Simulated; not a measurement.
## Formation energy of EuP (WC-type structure)

Computed with an electronic-structure code (plane waves, PAW, 420 eV cutoff): PBEsol, scalar-relativistic, collinear spin, 10×10×8 k-mesh, Gaussian smearing of 0.05 eV; PAW files: the program's generated set soft_2.

This is a trial structure: such lanthanide and actinide compounds mostly take the rock-salt structure.

It takes space group P-6m2 (No. 187, hexagonal). Conventional cell: a = 4.058 Å, b = 4.058 Å, c = 3.508 Å, α = 90.00°, β = 90.00°, γ = 120.00°. Around Eu (site symmetry -6m2) lie 6 P at 2.93 Å. P (site symmetry -6m2) is surrounded by 6 Eu at 2.93 Å. (Neighbours are counted to 15 % beyond the shortest distance.)

The elements were computed in their standard states with the same datasets, cutoff and functional. The compound's run is ferromagnetic, with site spin moments Eu 6.43; P -0.25 μB. Absolute energies hang on the potentials; compare differences alone.

Energy of the relaxed cell (2 atoms, smearing extrapolated to zero): -9406.380 eV. Elements, in eV/atom: Eu -8664.407, P -740.037.

**Question.** What is the formation energy?

**Answer.** [-9406.380 − (1 × -8664.407 + 1 × -740.037)] / 2 = -0.97 eV/atom, or -93 kJ per mole of atoms.

The value is for 0 K, without zero-point energy. A negative value shows stability against the elements alone, not against other compounds or structures.

Without a U the 4f levels of Eu lie too near the Fermi level, so their share of the states there, and what hangs on it, is overstated. Scalar-relativistic only: spin–orbit splittings of the heavy atoms' levels are missing. The run wasn't fully tested for a lower electronic state. Site moments are of spin, integrated over atomic spheres. For an f⁶ shell, the formal count of Eu here, Hund's rules give L = S = 3 and J = 0, a non-magnetic ion. Spin-polarised DFT, with or without U, favours a large spin moment instead, a known failure, so moments and magnetic energies here aren't predictions. Only parallel moments were tried, so the real magnetic order may be another.

Time and hardware: the run behind this (2 atoms in its input, 2 SCF iterations) took 19 s of wall time on 4 threads (processor not recorded). The program was a development build.
